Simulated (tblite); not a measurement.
# GFN1-xTB (tblite) on CaI2: a test of settings

Aim: start from a run with usual settings and see what each changed setting does to the results.

Method: GFN1-xTB (tblite), atoms fixed, no spin polarisation, in tblite 0.8.0.

### Step 1. Starting point

The structure is trigonal, space group P-3m1 (No. 164). Conventional cell: a = 4.468 Å, b = 4.468 Å, c = 6.973 Å, α = 90.00°, β = 90.00°, γ = 120.00°. Around Ca (site symmetry -3m) lie 6 I at 3.13 Å. I (site symmetry 3m) has 3 Ca at 3.13 Å as nearest neighbours.

Coordinates:

```cif
data_structure
_symmetry_space_group_name_H-M 'P-3m1'
_symmetry_Int_Tables_number 164
_cell_length_a 4.4680
_cell_length_b 4.4680
_cell_length_c 6.9732
_cell_angle_alpha 90.000
_cell_angle_beta 90.000
_cell_angle_gamma 120.000
_cell_volume 120.56
loop_
_atom_site_label
_atom_site_type_symbol
_atom_site_symmetry_multiplicity
_atom_site_Wyckoff_symbol
_atom_site_fract_x
_atom_site_fract_y
_atom_site_fract_z
_atom_site_occupancy
Ca1 Ca 1 a 0.00000 0.00000 0.00000 1
I1 I 2 d 0.33333 0.66667 0.25409 1
```

The structure type (1T (CdI2) bulk) is imposed and need not be the compound's stable one.

### Step 2. The reference run

run.py

```python
import json
from ase import Atoms
from ase.build import make_supercell
from ase.units import Bohr, GPa, Hartree
from tblite.interface import Calculator

atoms = Atoms(['Ca', 'I', 'I'],
              cell=[[4.46799604, 0.0, 0.0], [-2.23399802, 3.86939808, 0.0], [0.0, 0.0, 6.97318251]],
              scaled_positions=[[0.0, 0.0, 0.0], [0.333333333, 0.666666667, 0.254094524], [0.666666667, 0.333333333, 0.745905476]],
              pbc=True)
cluster = make_supercell(atoms, [[3, 0, 0], [0, 3, 0], [0, 0, 2]])
calc = Calculator('GFN1-xTB', cluster.numbers, cluster.positions / Bohr, lattice=cluster.cell[:] / Bohr, periodic=cluster.pbc)
calc.set('temperature', 0.02 / Hartree)
calc.set('max-iter', 150)
res = calc.singlepoint()
levels = res.get('orbital-energies') * Hartree
nv = round(res.get('orbital-occupations').sum() / 2)
cells = len(cluster) // len(atoms)
out = {'energy_per_cell': res.get('energy') * Hartree / cells, 'homo': levels[nv - 1], 'lumo': levels[nv],
       'stress': (-res.get('virial') * Hartree / cluster.get_volume() / GPa).tolist(), 'charges': res.get('charges')[:len(atoms)].tolist(), 'electrons': 2 * nv / cells}
json.dump(out, open('results.json', 'w'))
for key, value in out.items():
    print(key, value)
```

Run with:

```
> python run.py
```

The program printed:

```text
------------------------------------------------------------
  cycle        total energy    energy error   density error
------------------------------------------------------------
      1     -153.0353673602  -1.5287385E+02   6.2831852E-01
      2     -151.2705886681   1.7647787E+00   6.3116611E-01
      3     -156.4903386033  -5.2197499E+00   2.8509225E-01
      4     -157.0548720303  -5.6453343E-01   5.2576551E-02
      5     -157.1056866419  -5.0814612E-02   2.4993327E-02
      6     -157.1266526904  -2.0966049E-02   2.7847168E-03
      7     -157.1268748195  -2.2212903E-04   4.5062171E-04
      8     -157.1268803915  -5.5719981E-06   1.3253868E-04
      9     -157.1268809152  -5.2378462E-07   5.2132832E-06
------------------------------------------------------------

 total:                                   2.384 sec
energy_per_cell -237.53556729942068
homo -12.717768367834816
lumo -10.045032623354722
stress [[-2.188621570442002, -0.0005759961053787133, -8.134487939912485e-07], [-0.0005759961053787045, -2.1892867132510636, -1.074085180564247e-06], [-8.13448793979983e-07, -1.0740851804002263e-06, -2.421908233223218]]
charges [0.0828879529298644, -0.041432217735491265, -0.041434530144356704]
electrons 16.0
```

It took 3 s on 1 thread of Arm Neoverse V1, shared host; peak memory 0.14 GiB.

Gap 2.67 eV; pressure -2.3 GPa. The 54 atoms of the cluster fold only a few k-points onto the zone centre, so gap and energy may not be converged in the cluster's size.

### Step 3. Change: method = IPEA1-xTB

run.py, as its differences from that of step 2:

```diff
@@ -11,3 +11,3 @@
 cluster = make_supercell(atoms, [[3, 0, 0], [0, 3, 0], [0, 0, 2]])
-calc = Calculator('GFN1-xTB', cluster.numbers, cluster.positions / Bohr, lattice=cluster.cell[:] / Bohr, periodic=cluster.pbc)
+calc = Calculator('IPEA1-xTB', cluster.numbers, cluster.positions / Bohr, lattice=cluster.cell[:] / Bohr, periodic=cluster.pbc)
 calc.set('temperature', 0.02 / Hartree)
```

Run with:

```
> python run.py
```

The program printed:

```text
------------------------------------------------------------
  cycle        total energy    energy error   density error
------------------------------------------------------------
      1     -157.6459133018  -1.5748440E+02   6.0868261E-01
      2     -158.4845710539  -8.3865775E-01   3.9273875E-01
      3     -158.4719071184   1.2663936E-02   2.1097228E-01
      4     -158.9548294947  -4.8292238E-01   1.7943467E-02
      5     -158.9560974660  -1.2679713E-03   2.5723482E-03
      6     -158.9561747410  -7.7274958E-05   4.2575502E-05
      7     -158.9561747748  -3.3789661E-08   2.7625844E-05
      8     -158.9561747874  -1.2629670E-08   1.1506136E-06
------------------------------------------------------------

 total:                                   2.236 sec
energy_per_cell -240.3009907275867
homo -6.74080122320192
lumo -2.1918303134969723
stress [[-3.087444625163679, -8.064331902402808e-09, 2.587135808922595e-08], [-8.06433198408584e-09, -3.0874446792972794, -2.3234904408608252e-08], [2.587135800554377e-08, -2.3234904435945552e-08, -3.7335151065510734]]
charges [0.17403515403546455, -0.08701757701802598, -0.0870175770176652]
electrons 16.0
```

Wall time 2.8 s (1 thread of Arm Neoverse V1, shared host); peak memory 0.14 GiB.

Totals of another method or basis aren't compared here.

### Step 4. Change: temperature = 0.001

run.py, as its differences from that of step 3:

```diff
@@ -11,4 +11,4 @@
 cluster = make_supercell(atoms, [[3, 0, 0], [0, 3, 0], [0, 0, 2]])
-calc = Calculator('IPEA1-xTB', cluster.numbers, cluster.positions / Bohr, lattice=cluster.cell[:] / Bohr, periodic=cluster.pbc)
-calc.set('temperature', 0.02 / Hartree)
+calc = Calculator('GFN1-xTB', cluster.numbers, cluster.positions / Bohr, lattice=cluster.cell[:] / Bohr, periodic=cluster.pbc)
+calc.set('temperature', 0.001 / Hartree)
 calc.set('max-iter', 150)
```

Run with:

```
> python run.py
```

The program printed:

```text
------------------------------------------------------------
  cycle        total energy    energy error   density error
------------------------------------------------------------
      1     -153.0353673602  -1.5287385E+02   6.2831852E-01
      2     -151.2708374335   1.7645299E+00   6.3116049E-01
      3     -156.4903809839  -5.2195436E+00   2.8508943E-01
      4     -157.0548694914  -5.6448851E-01   5.2577447E-02
      5     -157.1056833019  -5.0813811E-02   2.4995303E-02
      6     -157.1266527053  -2.0969403E-02   2.7847000E-03
      7     -157.1268748206  -2.2211526E-04   4.5058952E-04
      8     -157.1268803916  -5.5709954E-06   1.3252769E-04
      9     -157.1268809152  -5.2368591E-07   5.2133306E-06
------------------------------------------------------------

 total:                                   2.389 sec
energy_per_cell -237.53556729942116
homo -12.717768370239167
lumo -10.045032618675478
stress [[-2.1886215569286502, -0.0005759961150435402, -8.134488562642751e-07], [-0.0005759961150435381, -2.189286699748914, -1.074085242552579e-06], [-8.134488562774054e-07, -1.074085242551493e-06, -2.421908218801976]]
charges [0.08288795610506039, -0.04143221927773533, -0.04143453167785183]
electrons 16.0
```

Wall time 3 s (1 thread of Arm Neoverse V1, shared host); peak memory 0.14 GiB.

Against the reference run the gap moves by 0.00 eV and the energy by 0.0 meV/atom.

### Step 5. Change: mixer-damping = 0.7

run.py, as its differences from that of step 4:

```diff
@@ -12,4 +12,5 @@
 calc = Calculator('GFN1-xTB', cluster.numbers, cluster.positions / Bohr, lattice=cluster.cell[:] / Bohr, periodic=cluster.pbc)
-calc.set('temperature', 0.001 / Hartree)
+calc.set('temperature', 0.02 / Hartree)
 calc.set('max-iter', 150)
+calc.set('mixer-damping', 0.7)
 res = calc.singlepoint()
```

Run with:

```
> python run.py
```

The program printed:

```text
------------------------------------------------------------
  cycle        total energy    energy error   density error
------------------------------------------------------------
      1     -153.0353673602  -1.5287385E+02   6.2831852E-01
      2     -141.0042350454   1.2031132E+01   2.0579588E+00
      3     -156.9350452981  -1.5930810E+01   1.5931791E-01
      4     -156.8622724924   7.2772806E-02   1.0314252E-01
      5     -156.9870116881  -1.2473920E-01   7.5089260E-02
      6     -157.1206889061  -1.3367722E-01   1.5392502E-02
      7     -157.1247422801  -4.0533740E-03   9.0177010E-03
      8     -157.1265058529  -1.7635729E-03   3.7783505E-03
      9     -157.1268029663  -2.9711333E-04   1.7605873E-03
     10     -157.1268808291  -7.7862822E-05   6.2529709E-05
     11     -157.1268808801  -5.1041894E-08   3.8723619E-05
     12     -157.1268809150  -3.4911977E-08   4.8403734E-06
------------------------------------------------------------

 total:                                   2.560 sec
energy_per_cell -237.5355672991177
homo -12.717756870178452
lumo -10.044973863747147
stress [[-2.188527288736486, -0.00057606244449557, -8.137103825678524e-07], [-0.0005760624444955738, -2.1891925080058736, -1.0744240090871228e-06], [-8.137103826785699e-07, -1.0744240090363722e-06, -2.4218112550200432]]
charges [0.08290923977197662, -0.04144404115286231, -0.04144379222563422]
electrons 16.0
```

Wall time 3.1 s (1 thread of Arm Neoverse V1, shared host); peak memory 0.14 GiB.

Against the reference run the gap moves by 0.00 eV and the energy by 0.0 meV/atom.

### Step 6. Change: charge = 2.0

run.py, as its differences from that of step 5:

```diff
@@ -11,6 +11,5 @@
 cluster = make_supercell(atoms, [[3, 0, 0], [0, 3, 0], [0, 0, 2]])
-calc = Calculator('GFN1-xTB', cluster.numbers, cluster.positions / Bohr, lattice=cluster.cell[:] / Bohr, periodic=cluster.pbc)
+calc = Calculator('GFN1-xTB', cluster.numbers, cluster.positions / Bohr, lattice=cluster.cell[:] / Bohr, charge=2.0, periodic=cluster.pbc)
 calc.set('temperature', 0.02 / Hartree)
 calc.set('max-iter', 150)
-calc.set('mixer-damping', 0.7)
 res = calc.singlepoint()
```

Run with:

```
> python run.py
```

The program printed:

```text
------------------------------------------------------------
  cycle        total energy    energy error   density error
------------------------------------------------------------
      1     -153.7490744106  -1.5358756E+02   5.8784126E-01
      2     -152.5028553402   1.2462191E+00   5.4073574E-01
      3     -155.4149641045  -2.9121088E+00   2.7473294E-01
      4     -156.1469485970  -7.3198449E-01   1.9546008E-02
      5     -156.1510414586  -4.0928616E-03   2.1898661E-03
      6     -156.1511392610  -9.7802436E-05   2.6419338E-04
      7     -156.1511420744  -2.8133699E-06   1.6371640E-05
      8     -156.1511420734   9.6582653E-10   1.0743072E-05
------------------------------------------------------------

 total:                                   2.345 sec
energy_per_cell -236.0605002836022
homo -13.97481635696357
lumo -13.835166782838208
stress [[-2.2068707740153366, -0.0005525175380511584, 4.2786736814756596e-07], [-0.0005525175380511288, -2.207508815571254, 4.845427835226268e-07], [4.278673680472744e-07, 4.845427833992602e-07, -2.8191778866573918]]
charges [0.07353279676323421, 0.018814429901726357, 0.018820412472262373]
electrons 15.88888888888889
```

It took 2.9 s on 1 thread of Arm Neoverse V1, shared host; peak memory 0.14 GiB.

A charged periodic cell is another system, so nothing is compared.

### Step 7. Change: cluster = 1x1x1

run.py, as its differences from that of step 6:

```diff
@@ -10,4 +10,4 @@
               pbc=True)
-cluster = make_supercell(atoms, [[3, 0, 0], [0, 3, 0], [0, 0, 2]])
-calc = Calculator('GFN1-xTB', cluster.numbers, cluster.positions / Bohr, lattice=cluster.cell[:] / Bohr, charge=2.0, periodic=cluster.pbc)
+cluster = make_supercell(atoms, [[1, 0, 0], [0, 1, 0], [0, 0, 1]])
+calc = Calculator('GFN1-xTB', cluster.numbers, cluster.positions / Bohr, lattice=cluster.cell[:] / Bohr, periodic=cluster.pbc)
 calc.set('temperature', 0.02 / Hartree)
```

Run with:

```
> python run.py
```

The program printed:

```text
------------------------------------------------------------
  cycle        total energy    energy error   density error
------------------------------------------------------------
      1     -8.210891676329  -8.2019188E+00   7.1008321E-01
      2     -7.293409262928   9.1748241E-01   1.0602902E+00
      3     -8.353411093143  -1.0600018E+00   4.3855485E-01
      4     -8.540798040429  -1.8738695E-01   7.7040200E-02
      5     -8.549722591917  -8.9245515E-03   3.6537531E-02
      6     -8.549464808370   2.5778355E-04   3.7147287E-02
      7     -8.552068480147  -2.6036718E-03   6.4227772E-03
      8     -8.552146179455  -7.7699309E-05   3.7761668E-05
      9     -8.552146181075  -1.6200072E-09   2.4577338E-05
     10     -8.552146181538  -4.6244075E-10   1.1671002E-05
------------------------------------------------------------

 total:                                   0.124 sec
energy_per_cell -232.71575108264287
homo -11.999522275485875
lumo -9.964078836097029
stress [[17.617380295360103, -0.0005883164095341442, -3.344133791837812e-06], [-0.0005883164095345808, 17.616700893850158, -4.245908105351467e-06], [-3.3441337914927057e-06, -4.245908104710432e-06, 3.0639412002901]]
charges [0.2401819922784445, -0.12008622497066512, -0.12009576730777491]
electrons 16.0
```

Wall time 0.67 s (1 thread of Arm Neoverse V1, shared host); peak memory 0.11 GiB.

Against the reference run the gap moves by -0.64 eV and the energy by +1606.6 meV/atom. One cell at the zone centre alone can't describe the crystal.

### Step 8. Change: cluster = 4x4x3

run.py, as its differences from that of step 7:

```diff
@@ -10,3 +10,3 @@
               pbc=True)
-cluster = make_supercell(atoms, [[1, 0, 0], [0, 1, 0], [0, 0, 1]])
+cluster = make_supercell(atoms, [[4, 0, 0], [0, 4, 0], [0, 0, 3]])
 calc = Calculator('GFN1-xTB', cluster.numbers, cluster.positions / Bohr, lattice=cluster.cell[:] / Bohr, periodic=cluster.pbc)
```

Run with:

```
> python run.py
```

The program printed:

```text
------------------------------------------------------------
  cycle        total energy    energy error   density error
------------------------------------------------------------
      1     -408.1284079113  -4.0769771E+02   6.2770509E-01
      2     -402.3671355349   5.7612724E+00   6.4693867E-01
      3     -417.3700594194  -1.5002924E+01   2.8541483E-01
      4     -418.8613332823  -1.4912739E+00   5.5623354E-02
      5     -419.0163678365  -1.5503455E-01   2.5745128E-02
      6     -419.0756595697  -5.9291733E-02   2.9620281E-03
      7     -419.0763271499  -6.6758019E-04   3.3080800E-04
      8     -419.0763346460  -7.4961225E-06   1.1782442E-04
      9     -419.0763357431  -1.0971129E-06   1.3661851E-05
     10     -419.0763357365   6.6572738E-09   1.4897498E-05
------------------------------------------------------------

 total:                                  14.778 sec
energy_per_cell -237.57599886254113
homo -12.716965049832574
lumo -10.015376543074444
stress [[-2.267594317356777, -0.00033095746435913176, -1.5342192688798668e-07], [-0.0003309574643590485, -2.2679765193808503, -2.396822678770662e-07], [-1.5342192689178242e-07, -2.3968226783551664e-07, -2.5227645645669825]]
charges [0.07879235290893594, -0.039384477920652985, -0.03937799066850984]
electrons 16.0
```

Wall time 15 s (1 thread of Arm Neoverse V1, shared host); peak memory 0.34 GiB.

Against the reference run the gap moves by +0.03 eV and the energy by -13.5 meV/atom. Another cluster folds other k-points onto the zone centre, and changes which images the real-space sums reach.

### Step 9. Results

| change | ends | gap (eV) | energy (meV/atom) | pressure (GPa) | time |
| --- | --- | --- | --- | --- | --- |
| none | converged | 2.67 | 0 | -2.3 | 3 s |
| method = IPEA1-xTB | converged | +1.88 | – | -1.0 | 2.8 s |
| temperature = 0.001 | converged | 0.00 | 0.0 | 0.0 | 3 s |
| mixer-damping = 0.7 | converged | 0.00 | 0.0 | 0.0 | 3.1 s |
| charge = 2.0 | converged | – | – | – | 2.9 s |
| cluster = 1x1x1 | converged | -0.64 | +1606.6 | +15.0 | 0.67 s |
| cluster = 4x4x3 | converged | +0.03 | -13.5 | -0.1 | 15 s |

The first row holds values, the others changes from it. Keys are the program's: temperature in eV (tblite) or K (CP2K), cutoffs in Ry, CUTOFP in Å. Among the numerical settings, cluster = 1x1x1 moves the energy most (+1606.6 meV/atom). The changed runs test settings; they are no properties of the crystal.
